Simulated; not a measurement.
A field-response calculation (clamped ions) of a 12-atom cell of HfGe3O8 built on tetragonal HfO2 (relaxed group Pmm2) (no longer in that coordination) with a PAW code, at the level r2SCAN. Cell and atoms come from a relaxation with r2SCAN.

Input (YAML):
```yaml
crystal:
  lattice:
    - [3.5587303517, 0.0, 0.0]
    - [0.0, 6.1750414457, 0.0]
    - [0.0, 0.0, 5.6953049551]
  atoms:
    - { symbol: Ge, position: [0.5, 0.25176634, 0.5414105029] }
    - { symbol: Hf, position: [0.0, 0.0, -0.0222741516] }
    - { symbol: O, position: [0.5, 0.0, 0.3640549517] }
    - { symbol: O, position: [0.0, 0.2764321362, 0.1363179083] }
    - { symbol: O, position: [0.0, 0.2529126617, 0.6591544372] }
    - { symbol: O, position: [0.5, 0.0, 0.8126776462] }
    - { symbol: Ge, position: [0.5, 0.74823366, 0.5414105029] }
    - { symbol: Ge, position: [0.0, 0.5, -0.0498299445] }
    - { symbol: O, position: [0.5, 0.5, 0.3849744058] }
    - { symbol: O, position: [0.0, 0.7235678638, 0.1363179083] }
    - { symbol: O, position: [0.0, 0.7470873383, 0.6591544372] }
    - { symbol: O, position: [0.5, 0.5, 0.8366313956] }
kpoints:
  mp_grid: { grid: [6, 4, 4] }
hamiltonian:
  xc: r2scan
scf:
  occupations: { method: fixed }
dielectric: {}
```

It took 73 s on 1 × NVIDIA H100 80GB HBM3 with 2 threads of AMD EPYC 7R13 Processor (Zen 3) (shared host); peak host memory 3.9 GiB.

Q: Predict the output.

A: Output, abridged:
```
Functional definition: r2SCAN
Crystal: 12 atoms, lattice volume = 125.156 Å³
Basis set: ecut = 500 eV, 3195 PW (Γ)
Bands: 70, of which v1, the nominal top of the filled ones, is band 58 counted from 1 (57 counted from 0)
Symmetry: 4 space group operations
k-points: 52 of 96 (irreducible under 1 space group operation, time reversal used)
SCF iter   1: HF=-33194.240398 eV  Δρ=1.13e-2  dr2=1.17e-1
SCF iter   2: HF=-33194.452643 eV  Δρ=6.33e-3  dr2=3.21e-2
SCF iter   3: HF=-33194.451679 eV  Δρ=3.09e-3  dr2=5.77e-3
SCF iter   4: HF=-33194.451294 eV  Δρ=7.10e-4  dr2=5.08e-4
SCF iter   5: HF=-33194.450772 eV  Δρ=2.51e-4  dr2=5.45e-5
SCF iter   6: HF=-33194.450787 eV  Δρ=1.03e-4  dr2=1.07e-5
SCF iter   7: HF=-33194.451122 eV  Δρ=2.65e-5  dr2=6.88e-7
SCF iter   8: HF=-33194.451122 eV  Δρ=1.19e-5  dr2=1.54e-7
SCF iter   9: HF=-33194.451122 eV  Δρ=2.99e-6  dr2=1.18e-8
SCF iter  10: HF=-33194.451122 eV  Δρ=1.67e-6  dr2=2.99e-9
SCF iter  11: HF=-33194.451122 eV  Δρ=4.54e-7  dr2=1.90e-10
SCF iter  12: HF=-33194.451122 eV  Δρ=1.86e-7  dr2=3.29e-11
SCF 1 converged in 12 iterations: F = -33194.451122 eV  dr2 = 3.29e-11
SCF 1 converged in 5 iterations: F = -33194.218062 eV  dr2 = 4.33e-8
SCF converged after 12 iterations
Free energy (F): -33194.451122 eV
Fermi energy:    9.872204 eV
--- Dielectric response (ions clamped): 3 representative field directions + reference, inside a basis on a mesh of 96 k-points ---
  ε∞ (high-frequency dielectric tensor):
        4.329115     0.000000     0.000000
        0.000000     4.646152     0.000000
        0.000000     0.000000     3.987312
  Born effective charges Z* (e; rows j = field, columns β = displacement):
    site 0:
         4.25345    0.00000    0.00000
         0.00000    4.47173    0.04164
         0.00000    0.10834    3.68536
    site 1:
         4.66814    0.00000    0.00000
         0.00000    5.42485    0.00000
         0.00000    0.00000    3.90697
    site 2:
        -1.49119    0.00000    0.00000
         0.00000   -2.35763    0.00000
         0.00000    0.00000   -2.17085
    site 3:
        -1.33374    0.00000    0.00000
         0.00000   -3.19248   -0.28043
         0.00000    0.05801   -1.82568
    site 4:
        -2.89259    0.00000    0.00000
         0.00000   -1.90452    0.03469
         0.00000   -0.07233   -1.83592
    site 5:
        -3.28812    0.00000    0.00000
         0.00000   -1.90204    0.00000
         0.00000    0.00000   -2.06843
    site 6:
         4.25345    0.00000    0.00000
         0.00000    4.47173   -0.04164
         0.00000   -0.10834    3.68536
    site 7:
         4.19018    0.00000    0.00000
         0.00000    4.69226    0.00000
         0.00000    0.00000    3.62189
    site 8:
        -1.19058    0.00000    0.00000
         0.00000   -2.55161    0.00000
         0.00000    0.00000   -1.55604
    site 9:
        -1.33374    0.00000    0.00000
         0.00000   -3.19248    0.28043
         0.00000   -0.05801   -1.82568
    site 10:
        -2.89259    0.00000    0.00000
         0.00000   -1.90452   -0.03469
         0.00000    0.07233   -1.83592
    site 11:
        -2.94267    0.00000    0.00000
         0.00000   -2.05528    0.00000
         0.00000    0.00000   -1.78106
  ε∞ is read to err by 2.2e-2, Z* by 3.9e-2 e
```
Iteration counts and the last digits belong to this one run.

The clamped-ion dielectric constant comes out as 4.33, 4.65 and 3.99 along x, y and z. Born charges, averaged over directions: Ge +4.14 to +4.17, Hf +4.67, O -2.42 to -1.77 e. The program notes that the ground state's band table doesn't vouch for all the bands that the response reads.

Spin-unpolarised throughout. Whether this structure exists isn't addressed.
